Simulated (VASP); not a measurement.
# CsH (Fm-3m) in VASP: a series of runs

Aim: see how the results for CsH move with the level of theory and the settings. Levels: PBE, HSE06. Tasks: single point.

Program: VASP 6.6.1. These are calculated values, not measurements. Logs are shortened: lines on timing, memory, paths and dates and some standing lists are left out, and cuts for length are marked.

### 1 The structure

It takes space group Fm-3m (No. 225, cubic). The conventional cell has a = 6.379 Å, b = 6.379 Å, c = 6.379 Å, α = 90.00°, β = 90.00°, γ = 90.00°. Cs (site symmetry m-3m) is surrounded by 6 H at 3.19 Å. Around H (site symmetry m-3m) lie 6 Cs at 3.19 Å.

The cell was built by a generator and needn't be a form met in nature.

### 2 Single point, PBE

Contents of INCAR:

```
SYSTEM = CsH
PREC = Accurate
ENCUT = 520
EDIFF = 1E-6
ISMEAR = 0
SIGMA = 0.01
LREAL = .False.
LASPH = .True.
NELM = 100
ALGO = Normal
ISIF = 2
LWAVE = .False.
LCHARG = .False.
GGA = PE
NBANDS = 12
```

Contents of KPOINTS:

```
regular mesh
0
Gamma
  6 6 6
  0 0 0
```

Contents of POSCAR:

```
CsH
1.0
    0.0000000000      3.1892664303      3.1892664303
    3.1892664303      0.0000000000      3.1892664303
    3.1892664303      3.1892664303      0.0000000000
Cs H
1 1
Direct
    0.0000000000      0.0000000000      0.0000000000
    0.5000000000      0.5000000000      0.5000000000
```

Potentials or basis: VASP PAW PBE potentials, release 64 (Cs_sv, H).

Command:

```console
$ cat potpaw_PBE.64/Cs_sv/POTCAR potpaw_PBE.64/H/POTCAR > POTCAR
$ mpirun -np 1 vasp_std > vasp.out
```

OUTCAR:

```text
SYSTEM = CsH
   PREC = Accurate
   ENCUT = 520
   EDIFF = 1E-6
   ISMEAR = 0
   LREAL = .False.
   LASPH = .True.
   NELM = 100
   ISIF = 2
   GGA = PE

 ion  position               nearest neighbor table
   1  0.000  0.000  0.000-
   2  0.500  0.500  0.500-

  LATTYP: Found a face centered cubic cell.
 ALAT       =     6.3785328606

  Lattice vectors:

 A1 = (   0.0000000000,   3.1892664303,   3.1892664303)
 A2 = (   3.1892664303,   0.0000000000,   3.1892664303)
 A3 = (   3.1892664303,   3.1892664303,   0.0000000000)

Analysis of symmetry for initial positions (statically):
=====================================================================
 Subroutine PRICEL returns:
 Original cell was already a primitive cell.

 Routine SETGRP: Setting up the symmetry group for a
 face centered cubic supercell.

 Subroutine GETGRP returns: Found 48 space group operations
 (whereof 48 operations were pure point group operations)
 out of a pool of 48 trial point group operations.

The static configuration has the point symmetry O_h .

Analysis of symmetry for dynamics (positions and initial velocities):
=====================================================================
 Subroutine PRICEL returns:
 Original cell was already a primitive cell.

 Routine SETGRP: Setting up the symmetry group for a
 face centered cubic supercell.

 Subroutine GETGRP returns: Found 48 space group operations
 (whereof 48 operations were pure point group operations)
 out of a pool of 48 trial point group operations.

The dynamic configuration has the point symmetry O_h .

 Subroutine INISYM returns: Found 48 space group operations
 (whereof 48 operations are pure point group operations),
 and found     1 'primitive' translations

----------------------------------------------------------------------------------------

                                     Primitive cell

  volume of cell :      64.8787

  direct lattice vectors                    reciprocal lattice vectors
     0.000000000  3.189266430  3.189266430    -0.156775864  0.156775864  0.156775864
     3.189266430  0.000000000  3.189266430     0.156775864 -0.156775864  0.156775864
     3.189266430  3.189266430  0.000000000     0.156775864  0.156775864 -0.156775864

  length of vectors
     4.510303840  4.510303840  4.510303840     0.271543762  0.271543762  0.271543762

  position of ions in fractional coordinates (direct lattice)
     0.000000000  0.000000000  0.000000000
     0.500000000  0.500000000  0.500000000

  ion indices of the primitive-cell ions
   primitive index   ion index
                 1           1
                 2           2

----------------------------------------------------------------------------------------

 KPOINTS: regular mesh

Automatic generation of k-mesh.
 Grid dimensions read from file:
 generate k-points for:    6    6    6

 Generating k-lattice:

  Cartesian coordinates                     Fractional coordinates (reciprocal lattice)
    -0.026129311  0.026129311  0.026129311     0.166666667  0.000000000  0.000000000
     0.026129311 -0.026129311  0.026129311     0.000000000  0.166666667  0.000000000
     0.026129311  0.026129311 -0.026129311     0.000000000  0.000000000  0.166666667

  Length of vectors
     0.045257294  0.045257294  0.045257294

  Shift w.r.t. Gamma in fractional coordinates (k-lattice)
     0.000000000  0.000000000  0.000000000

 Subroutine IBZKPT returns following result:
 ===========================================

 Found     16 irreducible k-points:

 Following reciprocal coordinates:
            Coordinates               Weight
  0.000000  0.000000  0.000000      1.000000
  0.166667  0.000000  0.000000      8.000000
  0.333333  0.000000  0.000000      8.000000
  0.500000  0.000000  0.000000      4.000000
  0.166667  0.166667  0.000000      6.000000
  0.333333  0.166667  0.000000     24.000000
[... 8 lines left out ...]
 -0.333333  0.333333  0.166667     24.000000
 -0.333333  0.500000  0.166667     12.000000
   k-points           NKPTS =     16   k-points in BZ     NKDIM =     16   number of bands    NBANDS=     12
   number of dos      NEDOS =    301   number of ions     NIONS =      2
   total plane-waves  NPLWV =  46656
   dimension x,y,z NGX =    36 NGY =   36 NGZ =   36
   dimension x,y,z NGXF=    72 NGYF=   72 NGZF=   72
   ions per type =               1   1
   NGX,Y,Z   is equivalent  to a cutoff of  13.27, 13.27, 13.27 a.u.
   NGXF,Y,Z  is equivalent  to a cutoff of  26.54, 26.54, 26.54 a.u.
 SYSTEM =  CsH
   PREC   = accura    normal or accurate (medium, high low for compatibility)
   ISTART =      0    job   : 0-new  1-cont  2-samecut
   ICHARG =      2    charge: 1-file 2-atom 10-const
   ISPIN  =      1    spin polarized calculation?
   LNONCOLLINEAR =      F non collinear calculations
   LSORBIT =      F    spin-orbit coupling
   LASPH  =      T    aspherical Exc in radial PAW
   ENCUT  =  520.0 eV  38.22 Ry    6.18 a.u.   8.39  8.39  8.39*2*pi/ulx,y,z
   NELM   =    100;   NELMIN=  2; NELMDL= -5     # of ELM steps
   EDIFF  = 0.1E-05   stopping-criterion for ELM
   LREAL  =      F    real-space projection
   EDIFFG = 0.1E-04   stopping-criterion for IOM
   NSW    =      0    number of steps for IOM
   IBRION =     -1    ionic relax: 0-MD 1-quasi-New 2-CG
   NFREE  =      0    steps in history (QN), initial steepest desc. (CG)
   ISIF   =      2    stress and relaxation
   ISYM   =      2    0-nonsym 1-usesym 2-fastsym
   POTIM  = 0.5000    time-step for ionic-motion
   TEBEG  =    0.0;   TEEND  =   0.0 temperature during run
   PSTRESS=    0.0 pullay stress
   NELECT =      10.0000    total number of electrons
   NUPDOWN=      -1.0000    fix difference up-down
   EMIN   =  10.00;   EMAX   =-10.00  energy-range for DOS
   EFERMI =   0.00;   METHOD = LEGACY
   ISMEAR =     0;   SIGMA  =   0.01  broadening in eV -4-tet -1-fermi 0-gaus
   EFERMI_NEDOS =   21; number of points for ismear=-14 and -15
   IALGO  =     38    algorithm
   IMIX   =      4    mixing-type and parameters
     AMIX     =   0.40;   BMIX     =  1.00
     AMIX_MAG =   1.60;   BMIX_MAG =  1.00
  volume/ion in A,a.u.               =      32.44       218.91
  Fermi-wavevector in a.u.,A,eV,Ry     =   0.877756  1.658719 10.482696  0.770456
  Thomas-Fermi vector in A             =   1.997749
   LORBIT       =      0    0 simple, 1 ext, 2 COOP (PROOUT), +10 PAW based schemes
   GGA     = PE    functional components
   LHFCALC =     F    Hartree Fock is set to
   AEXX    =    0.0000 exact exchange contribution
   IVDW    =     0    specifies the selected vdW correction
   LEPSILON=     F    determine dielectric tensor
   LRPA    =     F    only Hartree local field effects (RPA)
 non-spin polarized calculation
 Gauss-broadening in eV      SIGMA  =   0.01
  energy-cutoff  :      520.00
  volume of cell :       64.88
 maximum number of plane-waves:      1807
 NGX is ok and might be reduce to    36
   NGX = 17   NGY = 17   NGZ = 17

 number of electron      10.0000000 magnetization

 number of electron       9.9999999 magnetization

 Free energy of the ion-electron system (eV)
  ---------------------------------------------------
  ext. energy  EPLUGINS =         0.00000000
  ---------------------------------------------------
  free energy    TOTEN  =        -4.54973652 eV

  energy without entropy =       -4.54973652  energy(sigma->0) =       -4.54973652

 E-fermi :   0.1639     XC(G=0):  -7.2054

 val. band max:        0.1032075757   @ k =   0.5000   0.0000   0.0000
 cond. band min:       2.4178992209   @ k =   0.5000   0.0000   0.0000
 fundamental gap:      2.3146916452
 Fermi energy:         0.1639174869

 k-point     1 :       0.0000    0.0000    0.0000
  band No.  band energies     occupation
      1     -21.3299      2.00000
      2      -7.7942      2.00000
      3      -7.7942      2.00000
      4      -7.7942      2.00000
      5      -1.5958      2.00000
      6       5.3299      0.00000
      7       5.3299      0.00000
      8       5.3299      0.00000
      9       5.9800      0.00000
     10       7.0800      0.00000
     11       7.0800      0.00000
     12       9.1311      0.00000

 k-point     2 :       0.1667    0.0000    0.0000
  band No.  band energies     occupation
      1     -21.3109      2.00000
      2      -8.0251      2.00000
      3      -7.8176      2.00000
      4      -7.8176      2.00000
      5      -1.1976      2.00000
      6       4.4936      0.00000
      7       5.4765      0.00000
      8       5.4765      0.00000
      9       5.8525      0.00000
     10       6.6825      0.00000
     11       6.6825      0.00000
     12      10.1811      0.00000

 k-point     3 :       0.3333    0.0000    0.0000
  band No.  band energies     occupation
      1     -21.2726      2.00000
      2      -8.4335      2.00000
      3      -7.8634      2.00000
      4      -7.8634      2.00000
      5      -0.3812      2.00000
      6       3.0954      0.00000
      7       5.1333      0.00000
      8       5.1333      0.00000
      9       6.5097      0.00000
     10       7.3970      0.00000
     11       7.3970      0.00000
     12      11.6276      0.00000
[... 166 lines left out ...]
 k-point    15 :      -0.3333    0.3333    0.1667
  band No.  band energies     occupation
      1     -21.2348      2.00000
      2      -8.4123      2.00000
      3      -8.1922      2.00000
      4      -8.0076      2.00000
      5      -0.4571      2.00000
      6       3.6608      0.00000
      7       4.4970      0.00000
      8       5.7022      0.00000
      9       7.6610      0.00000
     10       7.8351      0.00000
     11       9.1938      0.00000
     12       9.5195      0.00000

 k-point    16 :      -0.3333    0.5000    0.1667
  band No.  band energies     occupation
      1     -21.2286      2.00000
      2      -8.3933      2.00000
      3      -8.1768      2.00000
      4      -8.0939      2.00000
      5      -0.7349      2.00000
      6       3.7925      0.00000
      7       4.9745      0.00000
      8       5.7854      0.00000
      9       8.3573      0.00000
     10       8.8341      0.00000
     11       8.9366      0.00000
     12       9.2166      0.00000

------------------------ aborting loop because EDIFF is reached ----------------------------------------

  FORCE on cell =-STRESS in cart. coord.  units (eV):
  Direction    XX          YY          ZZ          XY          YZ          ZX
  --------------------------------------------------------------------------------------
  -------------------------------------------------------------------------------------
  Total        0.1083118      0.1083118      0.1083118      0.0000000     -0.0000000      0.0000000
  in kB        2.6747543      2.6747543      2.6747543      0.0000000     -0.0000000      0.0000000
  external PRESSURE =       2.6747543 kB  Pullay stress =       0.0000000 kB

 VOLUME and BASIS-vectors are now :
 -----------------------------------------------------------------------------
  energy-cutoff  :      520.00
  volume of cell :       64.88
      direct lattice vectors                 reciprocal lattice vectors
     0.000000000  3.189266430  3.189266430    -0.156775864  0.156775864  0.156775864
     3.189266430  0.000000000  3.189266430     0.156775864 -0.156775864  0.156775864
     3.189266430  3.189266430  0.000000000     0.156775864  0.156775864 -0.156775864

 POSITION                                       TOTAL-FORCE (eV/Angst)
 -----------------------------------------------------------------------------------
      0.00000      0.00000      0.00000         0.000000     -0.000000     -0.000000
      3.18927      3.18927      3.18927        -0.000000      0.000000      0.000000
 -----------------------------------------------------------------------------------
    total drift:                               -0.000000      0.000000      0.000000

  FREE ENERGIE OF THE ION-ELECTRON SYSTEM (eV)
  ---------------------------------------------------
  free  energy   TOTEN  =        -4.5497365238 eV

  energy  without entropy=       -4.5497365238  energy(sigma->0) =       -4.54973652
```

Wall time 7.2 s (1 thread of Intel Xeon Platinum 8559C (Emerald Rapids), shared host); peak memory 0.2 GiB.

Results:

```yaml
Free_energy: -4.5497 eV
Pressure: 0.3 GPa
Band_gap_on_the_k_mesh: 2.31 eV, direct
```

Levels at points of the mesh, in eV from the valence-band top:
| k point | band 1 | band 2 | band 3 | band 4 | band 5 | band 6 | band 7 | band 8 | band 9 | band 10 |
| --- | --- | --- | --- | --- | --- | --- | --- | --- | --- | --- |
| (0.00, 0.00, 0.00) | -21.43 | -7.90 | -7.90 | -7.90 | -1.70 | 5.23 | 5.23 | 5.23 | 5.88 | 6.98 |
| (0.50, 0.00, 0.00) | -21.36 | -8.72 | -7.99 | -7.99 | 0.00 | 2.31 | 4.78 | 4.78 | 7.42 | 8.30 |
| (0.50, 0.50, 0.00) | -21.33 | -8.60 | -8.16 | -8.16 | -1.15 | 3.20 | 5.70 | 7.97 | 8.38 | 8.39 |

Caveat: spin-orbit coupling is left out, which moves the levels of the heavy elements.

[end of part 1 of 2]
